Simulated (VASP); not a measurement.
# BeSe in VASP: one cell, several levels of theory, part 2 of 2

VASP 6.6.1, plane waves, PAW. The steps go on from the part before.

**3. r2SCAN**

INCAR

```
ENCUT = 520.000000
SIGMA = 0.010000
EDIFF = 1.00e-07
ALGO = Normal
METAGGA = R2SCAN
PREC = Accurate
IBRION = -1
ISIF = 2
ISMEAR = 0
NBANDS = 11
NELM = 120
NSW = 0
LASPH = .TRUE.
LCHARG = .FALSE.
LWAVE = .FALSE.
LREAL = .FALSE.
```

KPOINTS

```
KPOINTS created by Atomic Simulation Environment
0
Gamma
8 8 8
0 0 0
```

KPOINTS_OPT

```
special points
6
Reciprocal
0.0000000000 0.0000000000 0.0000000000 1
-0.5000000000 -0.5000000000 0.0000000000 1
-0.3750000000 -0.3750000000 0.2500000000 1
-0.3750000000 0.0000000000 0.3750000000 1
0.0000000000 0.0000000000 0.5000000000 1
-0.5000000000 -0.2500000000 0.2500000000 1
```

POSCAR

```
Be Se
 1.0000000000000000
     0.0999355585000000    2.5730836561000001    2.5730836561000001
     2.5730836561000001    0.0999355585000000    2.5730836561000001
     2.5730836561000001    2.5730836561000001    0.0999355585000000
 Be  Se
   1   1
Cartesian
  0.0120850504904467  0.0120850504904467  0.0120850504904467
  1.2994406671845529  1.2994406671845529  1.2994406671845531
```

Command:

```
$ mpirun -np 1 vasp_std
```

Printed to the terminal (iteration lines stand in OSZICAR):

```text
POSCAR found type information on POSCAR BeSe
 POSCAR found :  2 types and       2 ions
 -----------------------------------------------------------------------------
|                                                                             |
|                                                                             |
|     You enforced a specific xc type in the INCAR file but a different       |
|     I HOPE YOU KNOW WHAT YOU ARE DOING!                                     |
|                                                                             |
 -----------------------------------------------------------------------------

 LDA part: xc-table for (None), standard interpolation
 POSCAR, INCAR and KPOINTS ok, starting setup
 FFT: planning ... GRIDC
 FFT: planning ... GRID_SOFT
 FFT: planning ... GRID
 WAVECAR not read
 entering main loop
 Start KPOINTS_OPT (optional k-point list driver)
k-point batch [1-6\6]
```

OSZICAR:

```text
N       E                     dE             d eps       ncg     rms          rms(c)
DAV:   1     0.111963674989E+02    0.11196E+02   -0.37708E+03  1430   0.631E+02
DAV:   2    -0.204322071636E+02   -0.31629E+02   -0.30249E+02  1866   0.116E+02
DAV:   3    -0.217375265327E+02   -0.13053E+01   -0.13031E+01  1829   0.242E+01
DAV:   4    -0.217426227538E+02   -0.50962E-02   -0.50957E-02  1711   0.171E+00
DAV:   5    -0.217426377871E+02   -0.15033E-04   -0.15033E-04  1798   0.964E-02    0.406E+00
DAV:   6    -0.204496391588E+02    0.12930E+01   -0.26781E-01  1523   0.343E+00    0.280E+00
DAV:   7    -0.204422978311E+02    0.73413E-02   -0.13130E-01  1707   0.244E+00    0.268E-01
DAV:   8    -0.204431996777E+02   -0.90185E-03   -0.26712E-03  1793   0.371E-01    0.145E-01
DAV:   9    -0.204437512648E+02   -0.55159E-03   -0.54459E-04  1729   0.184E-01    0.445E-02
DAV:  10    -0.204437773952E+02   -0.26130E-04   -0.51850E-05  1695   0.654E-02    0.130E-02
DAV:  11    -0.204437774454E+02   -0.50151E-07   -0.67404E-06  1884   0.138E-02    0.431E-03
DAV:  12    -0.204437773955E+02    0.49936E-07   -0.48651E-07  1651   0.509E-03
   1 F= -.20443777E+02 E0= -.20443777E+02  d E =-.817357-101
       N       E                     dE             ncg
DAV:   1     0.713807236898E+03   -0.16765E+04      132
DAV:   2     0.536811810817E+03   -0.17700E+03      193
DAV:   3     0.531636540445E+03   -0.51753E+01      165
DAV:   4     0.531619586600E+03   -0.16954E-01      186
DAV:   5     0.531619544198E+03   -0.42402E-04      162
DAV:   6     0.531619543952E+03   -0.24638E-06      172
DAV:   7     0.531619543950E+03   -0.18092E-08      154
```

OUTCAR, selected sections:

```text
k-points           NKPTS =     65   k-points in BZ     NKDIM =     65   number of bands    NBANDS=     11

   NELECT =       8.0000    total number of electrons

   dimension x,y,z NGX =    28 NGY =   28 NGZ =   28
   dimension x,y,z NGXF=    56 NGYF=   56 NGZF=   56

  energy-cutoff  :      520.00
  volume of cell :       32.09
      direct lattice vectors                 reciprocal lattice vectors
     0.099935558  2.573083656  2.573083656    -0.206022738  0.198320213  0.198320213
     2.573083656  0.099935558  2.573083656     0.198320213 -0.206022738  0.198320213
     2.573083656  2.573083656  0.099935558     0.198320213  0.198320213 -0.206022738

 k-points in reciprocal lattice and weights: KPOINTS created by Atomic Simulation Env
   0.00000000  0.00000000  0.00000000       0.002
   0.12500000  0.00000000  0.00000000       0.012
   0.25000000  0.00000000  0.00000000       0.012
   0.37500000  0.00000000  0.00000000       0.012
   0.50000000  0.00000000  0.00000000       0.006
   0.12500000  0.12500000  0.00000000       0.012
   0.25000000  0.12500000  0.00000000       0.023
   0.37500000  0.12500000  0.00000000       0.023
[... 57 more k-points ...]

 E-fermi :   4.0549

 k-point     1 :       0.0000    0.0000    0.0000
  band No.  band energies     occupation
      1     -11.0505      2.00000
      2       3.3048      2.00000
      3       3.9059      2.00000
      4       3.9059      2.00000
      5       8.3563      0.00000
      6       9.5283      0.00000
      7       9.5283      0.00000
      8       9.7480      0.00000
      9      17.0390      0.00000
     10      17.0390      0.00000
     11      17.0914      0.00000

 k-point     2 :       0.1250    0.0000    0.0000
  band No.  band energies     occupation
      1     -10.8662      2.00000
      2       2.4333      2.00000
      3       3.1673      2.00000
      4       3.6346      2.00000
      5       8.6191      0.00000
      6       9.6056      0.00000
      7       9.9238      0.00000
      8      11.1775      0.00000
      9      15.8512      0.00000
     10      16.1790      0.00000
     11      17.2159      0.00000

 k-point     3 :       0.2500    0.0000    0.0000
  band No.  band energies     occupation
      1     -10.3591      2.00000
      2       0.1221      2.00000
      3       2.7249      2.00000
      4       3.1075      2.00000
      5       8.7738      0.00000
      6       9.9999      0.00000
      7      10.4459      0.00000
      8      13.3048      0.00000
      9      15.3746      0.00000
     10      16.1049      0.00000
     11      16.9521      0.00000

 k-point     4 :       0.3750    0.0000    0.0000
  band No.  band energies     occupation
      1      -9.7170      2.00000
      2      -1.7818      2.00000
      3       2.3947      2.00000
      4       2.6900      2.00000
      5       8.6999      0.00000
      6      10.0918      0.00000
      7      10.4267      0.00000
      8      14.3714      0.00000
      9      16.3922      0.00000
     10      17.8508      0.00000
     11      17.9429      0.00000

 k-point     5 :       0.5000    0.0000    0.0000
  band No.  band energies     occupation
      1      -9.3838      2.00000
      2      -2.5538      2.00000
      3       2.2766      2.00000
      4       2.5383      2.00000
      5       8.6545      0.00000
      6      10.0132      0.00000
      7      10.3240      0.00000
      8      14.5242      0.00000
      9      17.7920      0.00000
     10      19.4910      0.00000
     11      20.0016      0.00000

 k-point     6 :       0.1250    0.1250    0.0000
  band No.  band energies     occupation
      1     -10.8146      2.00000
      2       2.4491      2.00000
      3       2.9180      2.00000
      4       3.2529      2.00000
      5       8.6461      0.00000
      6       9.9304      0.00000
      7      10.5502      0.00000
      8      10.9434      0.00000
      9      14.6091      0.00000
     10      17.3865      0.00000
     11      17.8660      0.00000

 k-point     7 :       0.2500    0.1250    0.0000
  band No.  band energies     occupation
      1     -10.4225      2.00000
      2       0.8364      2.00000
      3       2.2344      2.00000
      4       2.8002      2.00000
      5       8.7583      0.00000
      6      10.5652      0.00000
      7      11.0800      0.00000
      8      11.9379      0.00000
      9      14.7923      0.00000
     10      17.1341      0.00000
     11      18.2822      0.00000

 k-point     8 :       0.3750    0.1250    0.0000
  band No.  band energies     occupation
      1      -9.8150      2.00000
      2      -1.0992      2.00000
      3       1.9168      2.00000
      4       2.2013      2.00000
      5       8.8743      0.00000
      6      10.6034      0.00000
      7      11.2875      0.00000
      8      13.0410      0.00000
      9      16.4884      0.00000
     10      17.5774      0.00000
     11      18.6923      0.00000

 k-point     9 :       0.5000    0.1250    0.0000
  band No.  band energies     occupation
      1      -9.3304      2.00000
      2      -2.2667      2.00000
      3       1.6789      2.00000
      4       1.9881      2.00000
      5       8.9352      0.00000
      6      10.3834      0.00000
      7      10.9714      0.00000
      8      14.8207      0.00000
      9      17.0223      0.00000
     10      18.3165      0.00000
     11      19.8329      0.00000

 k-point    10 :      -0.3750    0.1250   -0.0000
  band No.  band energies     occupation
      1      -9.4257      2.00000
      2      -2.0534      2.00000
      3       1.5245      2.00000
      4       2.2988      2.00000
      5       9.1496      0.00000
      6      10.3566      0.00000
      7      10.7247      0.00000
      8      14.3667      0.00000
      9      16.3383      0.00000
     10      17.6503      0.00000
     11      20.2011      0.00000

 k-point    11 :      -0.2500    0.1250   -0.0000
  band No.  band energies     occupation
      1      -9.9956      2.00000
      2      -0.5975      2.00000
      3       1.7411      2.00000
      4       2.8110      2.00000
      5       9.2764      0.00000
      6      10.3413      0.00000
      7      10.6819      0.00000
      8      12.8919      0.00000
      9      14.6053      0.00000
     10      17.6809      0.00000
     11      19.1873      0.00000

 k-point    12 :      -0.1250    0.1250    0.0000
  band No.  band energies     occupation
      1     -10.5644      2.00000
      2       1.2826      2.00000
      3       2.4287      2.00000
      4       3.2814      2.00000
      5       8.8969      0.00000
      6       9.9419      0.00000
      7      10.3253      0.00000
      8      12.2233      0.00000
      9      14.5313      0.00000
     10      16.3769      0.00000
     11      18.4149      0.00000

 k-point    13 :       0.2500    0.2500    0.0000
  band No.  band energies     occupation
      1     -10.1661      2.00000
      2       0.5866      2.00000
      3       1.6359      2.00000
      4       2.1402      2.00000
      5       7.9273      0.00000
      6      10.1731      0.00000
      7      12.4289      0.00000
      8      12.7260      0.00000
      9      15.2538      0.00000
     10      18.4426      0.00000
     11      19.5153      0.00000

 k-point    14 :       0.3750    0.2500    0.0000
  band No.  band energies     occupation
      1      -9.6726      2.00000
      2      -0.6099      2.00000
      3       1.2589      2.00000
      4       1.3922      2.00000
      5       7.8721      0.00000
      6      10.1989      0.00000
      7      12.8752      0.00000
      8      13.4358      0.00000
      9      17.2879      0.00000
     10      19.1464      0.00000
     11      19.8233      0.00000

 k-point    15 :       0.5000    0.2500    0.0000
  band No.  band energies     occupation
      1      -9.1820      2.00000
      2      -1.6026      2.00000
      3       0.4617      2.00000
      4       1.2699      2.00000
      5       8.0213      0.00000
      6      11.9845      0.00000
      7      12.5658      0.00000
      8      13.3274      0.00000
      9      17.4387      0.00000
     10      19.1633      0.00000
     11      20.1656      0.00000

 k-point    16 :      -0.3750    0.2500   -0.0000
  band No.  band energies     occupation
      1      -9.0796      2.00000
      2      -1.7604      2.00000
      3      -0.0509      2.00000
      4       1.6392      2.00000
      5       8.4571      0.00000
      6      11.9534      0.00000
      7      12.8313      0.00000
      8      14.6388      0.00000
      9      15.2273      0.00000
     10      16.5926      0.00000
     11      21.2465      0.00000

[... the tables of k-points 17 to 65 left out ...]

  Total        1.3593862      1.3593862      1.3593862     -0.6412022     -0.6412022     -0.6412022
  in kB       67.8760218     67.8760218     67.8760218    -32.0161092    -32.0161092    -32.0161092
  external PRESSURE =      67.8760218 kB  Pullay stress =       0.0000000 kB

 POSITION                                       TOTAL-FORCE (eV/Angst)
 -----------------------------------------------------------------------------------
      0.01209      0.01209      0.01209        -0.000400     -0.000400     -0.000400
      1.29944      1.29944      1.29944         0.000400      0.000400      0.000400
 -----------------------------------------------------------------------------------
    total drift:                                0.000093      0.000093      0.000093

  FREE ENERGIE OF THE ION-ELECTRON SYSTEM (eV)
  ---------------------------------------------------
  free  energy   TOTEN  =       -20.4437773955 eV

  energy  without entropy=      -20.4437773955  energy(sigma->0) =      -20.44377740
```

Hardware: 1 MPI rank of Intel Xeon Platinum 8488C, shared host.

The levels at the points of KPOINTS_OPT are read from vasprun.xml.

Band energies at the special points (eV, zero at the top of v, the last band that the electrons fill by count):

```csv
point,v−1,v,c,c+1
Γ,0.00,0.00,4.45,5.62
X,-3.39,-2.87,2.70,4.49
U,-4.72,-2.41,4.23,6.83
K,-4.58,-2.88,3.72,7.84
L,-1.63,-1.37,4.75,6.11
W,-4.42,-3.83,6.33,7.59
```

The r2SCAN gap is 2.70 eV and indirect (Γ to X), with 4.45 eV as the least direct one. The pressure is 6.79 GPa; the forces vanish within 0.01 eV/Å.

**4. Results**

The summary covers parts 1 to 2.

| level | gap (eV) | pressure (GPa) | unnamed code: gap (eV) | unnamed code: pressure (GPa) |
| --- | --- | --- | --- | --- |
| PBE | 2.23 | 7.22 | 2.25 | 6.97 |
| r2SCAN | 2.70 | 6.79 | 2.70 | 6.44 |

The gap runs from 2.23 eV (PBE) to 2.70 eV (r2SCAN). The two programs agree on the gap within 0.02 eV, far less than the spread between functionals. The two codes have different PAW datasets and cutoffs. VASP's cell holds 8 valence electrons and the unnamed code's 18.

Wall time of the runs with 2 atoms in the input: PBE single point, 24 s; r2SCAN single point, 71 s. They ran on one MPI rank of Intel Xeon Platinum 8488C. Each time covers all that its run computed. The machines were shared with other jobs.
